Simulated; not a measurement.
# Al/MgO/Ti: conductance against the thickness of the layer, part 5 of 7

Aim: the conductance of Al/MgO/Ti junctions as the barrier thickens. The lower electrode is Al fcc(111), the upper one Ti hcp(0001); the barrier is MgO rock salt(111) (Mg and O faces). In the first transport cell, after relaxation, the nearest pair of electrode and barrier is Al–Mg at 2.94 Å, at a slant, at the lower face and Ti–O at 2.19 Å, at a slant, at the upper one. All share a net of side 2.857 Å, which strains the lower electrode by +0.0 %, the upper one by -2.5 % and the barrier by -4.9 %, against typed lattice constants near PBE's. The first steps treat the bulk electrodes alone.

PBE DFT, plane waves, PAW files (the session's first sound run).

So far, transmission at the Fermi level (a spin, zone mean): step 5 (T(E) of the junction) 7.7e-4; step 6 (conductance, atomic planes in the barrier 4, gap between the electrodes 7.62 Å) 0.00769; step 7 (conductance on a fine mesh, 25 atoms) 8.0e-4. Also channels of the lower lead: step 5 1.37; step 7 1.32.

### 8. Conductance, atomic planes in the barrier 8, gap between the electrodes 12.62 Å

Level of this step: PBE DFT, plane waves, PAW files; ballistic transmission by layer matching between semi-infinite leads.

System of this step: Al/MgO/Ti. The cell holds 27 atoms: 8 Al, 4 Mg, 4 O and 11 Ti. Its edges and angles: a = 2.857 Å, b = 2.857 Å, c = 66.707 Å, α = 90.0°, β = 90.0°, γ = 120.0°. Regions: left electrode, 8 atoms (8 Al); barrier, 8 atoms (4 Mg and 4 O); right electrode, 11 atoms (11 Ti). Vacuum lies along c.

Barrier layers are added or taken out in the middle, and the relaxed faces stay.

The input, input.yaml:

```yaml
crystal:
  lattice:
    - [2.857, 0.0, 0.0]
    - [-1.4285, 2.4742345786, 0.0]
    - [0.0, 0.0, 66.7066955076]
  atoms:
    - { symbol: Al, position: [0.66666667, 0.33333333, 0.1049369924] }
    - { symbol: Al, position: [0.0, 0.0, 0.1398281137] }
    - { symbol: Al, position: [0.33333333, 0.66666667, 0.174719235] }
    - { symbol: Al, position: [0.66666667, 0.33333333, 0.2096103563] }
    - { symbol: Al, position: [0.0, 0.0, 0.2445014777] }
    - { symbol: Al, position: [0.33333333, 0.66666667, 0.279392599] }
    - { symbol: Al, position: [0.66666667, 0.33333333, 0.3142837203] }
    - { symbol: Al, position: [0.0, 0.0, 0.3493199932] }
    - { symbol: Mg, position: [0.33333333, 0.66666667, 0.3858733056] }
    - { symbol: O, position: [0.66666667, 0.33333333, 0.4050674741] }
    - { symbol: Mg, position: [0.0, 0.0, 0.4236906221] }
    - { symbol: O, position: [0.33333333, 0.66666667, 0.4424549135] }
    - { symbol: Mg, position: [0.66666667, 0.33333333, 0.4611465198] }
    - { symbol: O, position: [0.0, 0.0, 0.4799108112] }
    - { symbol: Mg, position: [0.33333333, 0.66666667, 0.4986024176] }
    - { symbol: O, position: [0.66666667, 0.33333333, 0.5170291176] }
    - { symbol: Ti, position: [0.0, 0.0, 0.5385272102] }
    - { symbol: Ti, position: [0.66666667, 0.33333333, 0.5734571155] }
    - { symbol: Ti, position: [0.0, 0.0, 0.6091911035] }
    - { symbol: Ti, position: [0.66666667, 0.33333333, 0.6449250915] }
    - { symbol: Ti, position: [0.0, 0.0, 0.6806590795] }
    - { symbol: Ti, position: [0.66666667, 0.33333333, 0.7163930675] }
    - { symbol: Ti, position: [0.0, 0.0, 0.7521270556] }
    - { symbol: Ti, position: [0.66666667, 0.33333333, 0.7878610436] }
    - { symbol: Ti, position: [0.0, 0.0, 0.8235950316] }
    - { symbol: Ti, position: [0.66666667, 0.33333333, 0.8593290196] }
    - { symbol: Ti, position: [0.0, 0.0, 0.8950630076] }
kpoints:
  mp_grid: { grid: [12, 12, 1] }
scf:
  occupations: { method: fermi_dirac, width: 0.1 }
  max_iter: 150
hamiltonian:
  xc: pbe
output:
  transmission:
    kmesh: [36, 36]
    e_range: [-0.26, 0.27]
    de: 0.0375
    leads: [[3, 4], [21, 23]]
```

On the command line:

```console
$ dft run input.yaml --threads 4 --pin off --max-ram 12288MiB --backend cpu --events-out ev --progress --plain --runs-dir out
```

Numbers of over 12 decimals in the logs are rounded to 6 here.

The log of the run:

```text
[...]
Crystal: 27 atoms, lattice volume = 471.542 Å³
Basis set: ecut = 420 eV, 9259 PW (Γ)
Bands: 137, of which v1, the nominal top of the filled ones, is band 110 counted from 1 (109 counted from 0)
Symmetry: 6 space group operations
[...]
k-points: 19 of 144 (time reversal used)
[...]
channels       : 1.324846e0 a spin
[...]
slowest decay  : 0.0222 /Å at (0.3056, 0.2778)
[...]
filled         : 37.6 meV under the level at which it is neutral
    channels       : 6.064815e-1 a spin
[...]
slowest decay  : 0.0219 /Å at (0.3889, 0.1667)
  junction   : crystal 0 to crystal 1, 15.84 to 44.91 Å
    transmission   : 9.891685e-5 a spin
[...]
resistance     : 9.3319e0 Ω µm² beyond half of each lead's own
[key lines of the parts left out:]
SCF converged after 10 iterations
Free energy (F): -41770.570187 eV
Fermi energy:    8.847083 eV
```

Run time: 2.5 min. Hardware: 4 threads of Arm Neoverse V2, shared host; peak memory 2 GiB.

One spin. The transmission, zone mean by energy, zero at the Fermi level:

```
energy (eV)  transmission, zone mean
     -0.260                   4.3e-5
     -0.223                   5.3e-5
     -0.185                   6.6e-5
     -0.147                   7.2e-5
     -0.110                   8.4e-5
     -0.072                   8.8e-5
     -0.035                   9.0e-5
      0.003                   9.9e-5
      0.040                   1.1e-4
      0.077                   1.1e-4
      0.115                   1.1e-4
      0.152                   1.2e-4
      0.190                   1.2e-4
      0.228                   1.1e-4
      0.265                   1.2e-4
```

G = 1.1e11 S/m² (1/G = 9.33 Ω µm²), 0.12 times the step before of this kind. The largest error estimate is 6.5 %, from the leads' potential steps. In the worse lead the potential repeats within 12 meV, which the program lets pass, though it still puts 6.5 % of error on the junction's conductance through them.

### 9. Conductance on a fine mesh, atomic planes in the barrier 12, gap between the electrodes 17.62 Å

System of this step: Al/MgO/Ti. The cell holds 31 atoms: 8 Al, 6 Mg, 6 O and 11 Ti. Cell: a = 2.857 Å, b = 2.857 Å, c = 71.704 Å, α = 90.0°, β = 90.0°, γ = 120.0°. Regions: left electrode, 8 atoms (8 Al); barrier, 12 atoms (6 Mg and 6 O); right electrode, 11 atoms (11 Ti). Vacuum lies along c.

Barrier layers are added or taken out in the middle, and the relaxed faces stay.

The input, input.yaml:

```yaml
crystal:
  lattice:
    - [2.857, 0.0, 0.0]
    - [-1.4285, 2.4742345786, 0.0]
    - [0.0, 0.0, 71.7038138411]
  atoms:
    - { symbol: Al, position: [0.66666667, 0.33333333, 0.097623817] }
    - { symbol: Al, position: [0.0, 0.0, 0.1300833374] }
    - { symbol: Al, position: [0.33333333, 0.66666667, 0.1625428577] }
    - { symbol: Al, position: [0.66666667, 0.33333333, 0.1950023781] }
    - { symbol: Al, position: [0.0, 0.0, 0.2274618984] }
    - { symbol: Al, position: [0.33333333, 0.66666667, 0.2599214188] }
    - { symbol: Al, position: [0.66666667, 0.33333333, 0.2923809391] }
    - { symbol: Al, position: [0.0, 0.0, 0.3249754953] }
    - { symbol: Mg, position: [0.33333333, 0.66666667, 0.3589813669] }
    - { symbol: O, position: [0.66666667, 0.33333333, 0.3768378725] }
    - { symbol: Mg, position: [0.0, 0.0, 0.3941631526] }
    - { symbol: O, position: [0.33333333, 0.66666667, 0.4116197397] }
    - { symbol: Mg, position: [0.66666667, 0.33333333, 0.4290087073] }
    - { symbol: O, position: [0.0, 0.0, 0.4464652944] }
    - { symbol: Mg, position: [0.33333333, 0.66666667, 0.463854262] }
    - { symbol: O, position: [0.66666667, 0.33333333, 0.4813108491] }
    - { symbol: Mg, position: [0.0, 0.0, 0.4986998167] }
    - { symbol: O, position: [0.33333333, 0.66666667, 0.5161564038] }
    - { symbol: Mg, position: [0.66666667, 0.33333333, 0.5335453714] }
    - { symbol: O, position: [0.0, 0.0, 0.5506878942] }
    - { symbol: Ti, position: [0.33333333, 0.66666667, 0.5706877609] }
    - { symbol: Ti, position: [0.0, 0.0, 0.6031833623] }
    - { symbol: Ti, position: [0.33333333, 0.66666667, 0.6364270091] }
    - { symbol: Ti, position: [0.0, 0.0, 0.6696706558] }
    - { symbol: Ti, position: [0.33333333, 0.66666667, 0.7029143026] }
    - { symbol: Ti, position: [0.0, 0.0, 0.7361579493] }
    - { symbol: Ti, position: [0.33333333, 0.66666667, 0.769401596] }
    - { symbol: Ti, position: [0.0, 0.0, 0.8026452428] }
    - { symbol: Ti, position: [0.33333333, 0.66666667, 0.8358888895] }
    - { symbol: Ti, position: [0.0, 0.0, 0.8691325363] }
    - { symbol: Ti, position: [0.33333333, 0.66666667, 0.902376183] }
kpoints:
  mp_grid: { grid: [12, 12, 1] }
scf:
  occupations: { method: fermi_dirac, width: 0.1 }
  max_iter: 150
hamiltonian:
  xc: pbe
output:
  transmission:
    kmesh: [36, 36]
    e_range: [-0.26, 0.27]
    de: 0.0375
    leads: [[3, 4], [25, 27]]
```

The log of the run:

```text
[...]
Crystal: 31 atoms, lattice volume = 506.866 Å³
Basis set: ecut = 420 eV, 9959 PW (Γ)
Bands: 157, of which v1, the nominal top of the filled ones, is band 126 counted from 1 (125 counted from 0)
Symmetry: 6 space group operations
[...]
k-points: 19 of 144 (time reversal used)
[...]
channels       : 1.324846e0 a spin
[...]
slowest decay  : 0.0221 /Å at (0.3056, 0.2778)
[...]
filled         : 37.6 meV under the level at which it is neutral
    channels       : 6.064815e-1 a spin
[...]
slowest decay  : 0.0219 /Å at (0.3889, 0.1667)
  junction   : crystal 0 to crystal 1, 15.84 to 49.91 Å
    transmission   : 2.571117e-6 a spin
[...]
resistance     : 3.5824e2 Ω µm² beyond half of each lead's own
[key lines of the parts left out:]
SCF converged after 10 iterations
Free energy (F): -46758.593121 eV
Fermi energy:    9.109943 eV
```

Wall time 2.7 min (4 threads); peak memory 2.4 GiB; 9.5 min of CPU time.

G = 2.8e9 S/m² (1/G = 358 Ω µm²), 0.026 times the step before of this kind. The largest error estimate is 10 %. In the worse lead the potential repeats within 12 meV, which the program lets pass.

### 10. Conductance, atomic planes in the barrier 14, gap between the electrodes 20.12 Å

System of this step: Al/MgO/Ti. The cell holds 33 atoms: 8 Al, 7 Mg, 7 O and 11 Ti. Its edges and angles: a = 2.857 Å, b = 2.857 Å, c = 74.202 Å, α = 90.0°, β = 90.0°, γ = 120.0°. Regions: left electrode, 8 atoms (8 Al); barrier, 14 atoms (7 Mg and 7 O); right electrode, 11 atoms (11 Ti). Vacuum lies along c.

Barrier layers are added or taken out in the middle, and the relaxed faces stay.

The input, input.yaml:

```yaml
crystal:
  lattice:
    - [2.857, 0.0, 0.0]
    - [-1.4285, 2.4742345786, 0.0]
    - [0.0, 0.0, 74.2023730079]
  atoms:
    - { symbol: Al, position: [0.66666667, 0.33333333, 0.0943366056] }
    - { symbol: Al, position: [0.0, 0.0, 0.1257031417] }
    - { symbol: Al, position: [0.33333333, 0.66666667, 0.1570696777] }
    - { symbol: Al, position: [0.66666667, 0.33333333, 0.1884362137] }
    - { symbol: Al, position: [0.0, 0.0, 0.2198027497] }
    - { symbol: Al, position: [0.33333333, 0.66666667, 0.2511692857] }
    - { symbol: Al, position: [0.66666667, 0.33333333, 0.2825358217] }
    - { symbol: Al, position: [0.0, 0.0, 0.3140328466] }
    - { symbol: Mg, position: [0.33333333, 0.66666667, 0.3468936647] }
    - { symbol: O, position: [0.66666667, 0.33333333, 0.364148902] }
    - { symbol: Mg, position: [0.0, 0.0, 0.3808908013] }
    - { symbol: O, position: [0.33333333, 0.66666667, 0.3977595863] }
    - { symbol: Mg, position: [0.66666667, 0.33333333, 0.4145630286] }
    - { symbol: O, position: [0.0, 0.0, 0.4314318135] }
    - { symbol: Mg, position: [0.33333333, 0.66666667, 0.4482352559] }
    - { symbol: O, position: [0.66666667, 0.33333333, 0.4651040408] }
    - { symbol: Mg, position: [0.0, 0.0, 0.4819074831] }
    - { symbol: O, position: [0.33333333, 0.66666667, 0.498776268] }
    - { symbol: Mg, position: [0.66666667, 0.33333333, 0.5155797104] }
    - { symbol: O, position: [0.0, 0.0, 0.5324484953] }
    - { symbol: Mg, position: [0.33333333, 0.66666667, 0.5492519376] }
    - { symbol: O, position: [0.66666667, 0.33333333, 0.5658172335] }
    - { symbol: Ti, position: [0.0, 0.0, 0.5851436601] }
    - { symbol: Ti, position: [0.66666667, 0.33333333, 0.6165450623] }
    - { symbol: Ti, position: [0.0, 0.0, 0.6486693214] }
    - { symbol: Ti, position: [0.66666667, 0.33333333, 0.6807935806] }
    - { symbol: Ti, position: [0.0, 0.0, 0.7129178397] }
    - { symbol: Ti, position: [0.66666667, 0.33333333, 0.7450420988] }
    - { symbol: Ti, position: [0.0, 0.0, 0.7771663579] }
    - { symbol: Ti, position: [0.66666667, 0.33333333, 0.809290617] }
    - { symbol: Ti, position: [0.0, 0.0, 0.8414148761] }
    - { symbol: Ti, position: [0.66666667, 0.33333333, 0.8735391352] }
    - { symbol: Ti, position: [0.0, 0.0, 0.9056633944] }
kpoints:
  mp_grid: { grid: [12, 12, 1] }
scf:
  occupations: { method: fermi_dirac, width: 0.1 }
  max_iter: 150
hamiltonian:
  xc: pbe
output:
  transmission:
    kmesh: [36, 36]
    e_range: [-0.26, 0.27]
    de: 0.0375
    leads: [[3, 4], [27, 29]]
```

The log of the run:

```text
[...]
Crystal: 33 atoms, lattice volume = 524.528 Å³
Basis set: ecut = 420 eV, 10303 PW (Γ)
Bands: 167, of which v1, the nominal top of the filled ones, is band 134 counted from 1 (133 counted from 0)
Symmetry: 6 space group operations
[...]
k-points: 19 of 144 (time reversal used)
[...]
channels       : 1.324846e0 a spin
[...]
slowest decay  : 0.0222 /Å at (0.3056, 0.2778)
[...]
filled         : 37.6 meV under the level at which it is neutral
    channels       : 6.064815e-1 a spin
[...]
slowest decay  : 0.0219 /Å at (0.3889, 0.1667)
  junction   : crystal 0 to crystal 1, 15.84 to 52.41 Å
    transmission   : 4.665943e-7 a spin
[...]
resistance     : 1.9731e3 Ω µm² beyond half of each lead's own
[key lines of the parts left out:]
SCF converged after 10 iterations
Free energy (F): -49252.604549 eV
Fermi energy:    9.228142 eV
```

Run time: 3 min. Hardware: 4 threads; peak memory 2.6 GiB; 11 min of CPU time.

G = 5.1e8 S/m² (1/G = 1973 Ω µm²), 0.18 times the step before of this kind. The largest error estimate is 9.6 %, from the mesh across the current. In the worse lead the potential repeats within 12 meV, which the program lets pass.

### 11. Conductance, atomic planes in the barrier 16, gap between the electrodes 22.62 Å

System of this step: Al/MgO/Ti. The cell holds 35 atoms: 8 Al, 8 Mg, 8 O and 11 Ti. Its edges and angles: a = 2.857 Å, b = 2.857 Å, c = 76.701 Å, α = 90.0°, β = 90.0°, γ = 120.0°. Regions: left electrode, 8 atoms (8 Al); barrier, 16 atoms (8 Mg and 8 O); right electrode, 11 atoms (11 Ti). Vacuum lies along c.

Barrier layers are added or taken out in the middle, and the relaxed faces stay.

The input, input.yaml:

```yaml
crystal:
  lattice:
    - [2.857, 0.0, 0.0]
    - [-1.4285, 2.4742345786, 0.0]
    - [0.0, 0.0, 76.7009321746]
  atoms:
    - { symbol: Al, position: [0.66666667, 0.33333333, 0.0912635584] }
    - { symbol: Al, position: [0.0, 0.0, 0.1216083187] }
    - { symbol: Al, position: [0.33333333, 0.66666667, 0.1519530791] }
    - { symbol: Al, position: [0.66666667, 0.33333333, 0.1822978394] }
    - { symbol: Al, position: [0.0, 0.0, 0.2126425997] }
    - { symbol: Al, position: [0.33333333, 0.66666667, 0.2429873601] }
    - { symbol: Al, position: [0.66666667, 0.33333333, 0.2733321204] }
    - { symbol: Al, position: [0.0, 0.0, 0.303803119] }
    - { symbol: Mg, position: [0.33333333, 0.66666667, 0.3355934846] }
    - { symbol: O, position: [0.66666667, 0.33333333, 0.3522866266] }
    - { symbol: Mg, position: [0.0, 0.0, 0.3684831529] }
    - { symbol: O, position: [0.33333333, 0.66666667, 0.3848024314] }
    - { symbol: Mg, position: [0.66666667, 0.33333333, 0.4010584958] }
    - { symbol: O, position: [0.0, 0.0, 0.4173777743] }
    - { symbol: Mg, position: [0.33333333, 0.66666667, 0.4336338387] }
    - { symbol: O, position: [0.66666667, 0.33333333, 0.4499531172] }
    - { symbol: Mg, position: [0.0, 0.0, 0.4662091816] }
    - { symbol: O, position: [0.33333333, 0.66666667, 0.4825284601] }
    - { symbol: Mg, position: [0.66666667, 0.33333333, 0.4987845245] }
    - { symbol: O, position: [0.0, 0.0, 0.515103803] }
    - { symbol: Mg, position: [0.33333333, 0.66666667, 0.5313598674] }
    - { symbol: O, position: [0.66666667, 0.33333333, 0.5476791459] }
    - { symbol: Mg, position: [0.0, 0.0, 0.5639352103] }
    - { symbol: O, position: [0.33333333, 0.66666667, 0.579960886] }
    - { symbol: Ti, position: [0.66666667, 0.33333333, 0.5986577477] }
    - { symbol: Ti, position: [0.33333333, 0.66666667, 0.6290362384] }
    - { symbol: Ti, position: [0.66666667, 0.33333333, 0.6601140388] }
    - { symbol: Ti, position: [0.33333333, 0.66666667, 0.6911918391] }
    - { symbol: Ti, position: [0.66666667, 0.33333333, 0.7222696395] }
    - { symbol: Ti, position: [0.33333333, 0.66666667, 0.7533474398] }
    - { symbol: Ti, position: [0.66666667, 0.33333333, 0.7844252402] }
    - { symbol: Ti, position: [0.33333333, 0.66666667, 0.8155030406] }
    - { symbol: Ti, position: [0.66666667, 0.33333333, 0.8465808409] }
    - { symbol: Ti, position: [0.33333333, 0.66666667, 0.8776586413] }
    - { symbol: Ti, position: [0.66666667, 0.33333333, 0.9087364416] }
kpoints:
  mp_grid: { grid: [12, 12, 1] }
scf:
  occupations: { method: fermi_dirac, width: 0.1 }
  max_iter: 150
hamiltonian:
  xc: pbe
output:
  transmission:
    kmesh: [36, 36]
    e_range: [-0.26, 0.27]
    de: 0.0375
    leads: [[3, 4], [29, 31]]
```

The log of the run:

```text
[...]
Crystal: 35 atoms, lattice volume = 542.190 Å³
Basis set: ecut = 420 eV, 10649 PW (Γ)
Bands: 177, of which v1, the nominal top of the filled ones, is band 142 counted from 1 (141 counted from 0)
Symmetry: 6 space group operations
[...]
k-points: 19 of 144 (time reversal used)
[...]
channels       : 1.324846e0 a spin
[...]
slowest decay  : 0.0222 /Å at (0.3056, 0.2778)
[...]
filled         : 37.6 meV under the level at which it is neutral
    channels       : 6.064815e-1 a spin
[...]
slowest decay  : 0.0219 /Å at (0.3889, 0.1667)
  junction   : crystal 0 to crystal 1, 15.84 to 54.90 Å
    transmission   : 8.782978e-8 a spin
[...]
resistance     : 1.0472e4 Ω µm² beyond half of each lead's own
[key lines of the parts left out:]
SCF converged after 11 iterations
Free energy (F): -51746.616008 eV
Fermi energy:    9.338552 eV
```

It took 3.4 min on 4 threads; peak memory 2.8 GiB; 12 min of CPU time.

One spin. Transmission, zone mean against energy, zero at the Fermi level:

```
energy (eV)  transmission, zone mean
     -0.260                   1.4e-8
     -0.223                   2.5e-8
     -0.185                   4.0e-8
     -0.147                   5.2e-8
     -0.110                   6.2e-8
     -0.072                   7.1e-8
     -0.035                   7.9e-8
      0.003                   8.8e-8
      0.040                   9.6e-8
      0.077                   1.0e-7
      0.115                   1.1e-7
      0.152                   1.2e-7
      0.190                   1.3e-7
      0.228                   1.3e-7
      0.265                   1.4e-7
```

G = 9.5e7 S/m² (1/G = 10472 Ω µm²), 0.19 times the step before of this kind. The largest error estimate is 12 %, from the mesh across the current. In the worse lead the potential repeats within 11 meV, which the program lets pass.

[end of part 5 of 7]

[Logs are printed without paths, hosts, clocks, repeated set-up lines and the standing remarks that a program may print on its own settings, such as how far it seeks lower states.]

[Hosts, paths, dates, database ids (printed as entryN), source tags and the programs' standing remarks are cut or masked in the printed files.]
